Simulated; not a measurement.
Theory: DFT PBE, scalar-relativistic, plane waves, PAW. Settings: cutoff 420 eV, Γ-centred meshes spaced at most about 0.3 Å⁻¹, and about 0.25 Å⁻¹ or finer for metals (2π included), Gaussian smearing. No spin polarisation.

Temperature and zero-point effects are left out.

Compare these two cells of Zn4SnN, each relaxed at this level.

A.

```cif
data_structure
_symmetry_space_group_name_H-M 'P4/mmm'
_symmetry_Int_Tables_number 123
_cell_length_a 3.6365
_cell_length_b 3.6365
_cell_length_c 7.8941
_cell_angle_alpha 90.000
_cell_angle_beta 90.000
_cell_angle_gamma 90.000
_cell_volume 104.39
loop_
_atom_site_label
_atom_site_type_symbol
_atom_site_symmetry_multiplicity
_atom_site_Wyckoff_symbol
_atom_site_fract_x
_atom_site_fract_y
_atom_site_fract_z
_atom_site_occupancy
Zn1 Zn 4 i 0.50000 0.00000 0.67976 1
Sn1 Sn 1 a 0.00000 0.00000 0.00000 1
N1 N 1 d 0.50000 0.50000 0.50000 1
```

B.

```cif
data_structure
_symmetry_space_group_name_H-M 'F-43m'
_symmetry_Int_Tables_number 216
_cell_length_a 7.2704
_cell_length_b 7.2704
_cell_length_c 7.2704
_cell_angle_alpha 90.000
_cell_angle_beta 90.000
_cell_angle_gamma 90.000
_cell_volume 384.31
loop_
_atom_site_label
_atom_site_type_symbol
_atom_site_symmetry_multiplicity
_atom_site_Wyckoff_symbol
_atom_site_fract_x
_atom_site_fract_y
_atom_site_fract_z
_atom_site_occupancy
Zn1 Zn 16 e 0.37575 0.12425 0.87575 1
Sn1 Sn 4 a 0.00000 0.00000 0.00000 1
N1 N 4 c 0.25000 0.25000 0.25000 1
```

Question: Which would you expect to be lower, and how large is the difference?

Answer: A is lower, by 0.39 eV/atom. A has space group P4/mmm (No. 123), 17.4 Å³/atom and no gap on its mesh; B has space group F-43m (No. 216), 16.0 Å³/atom and no gap. The shortest distance is 2.31 Å (Zn–N) in A and 2.56 Å (Zn–Zn) in B. The lower one is the more open, so pressure narrows the difference. Even the lower one lies +0.38 eV/atom against the reference forms of the elements (uncorrected), so neither is stable at this level. In A, around Zn lie 2 N at 2.31 Å, 4 Zn at 2.57 Å, 1 Zn at 2.84 Å and 2 Sn at 3.11 Å; Sn is surrounded by 8 Zn at 3.11 Å and 4 Sn at 3.64 Å; N has 8 Zn at 2.31 Å. In B, Zn is surrounded by 6 Zn at 2.56–2.59 Å, 3 N at 3.01 Å and 3 Sn at 3.02 Å; Sn is surrounded by 12 Zn at 3.02 Å and 4 N at 3.15 Å; around N lie 12 Zn at 3.01 Å and 4 Sn at 3.15 Å (long contacts). Both come from invented guesses.

Cells relaxed within their symmetry can be saddle points.
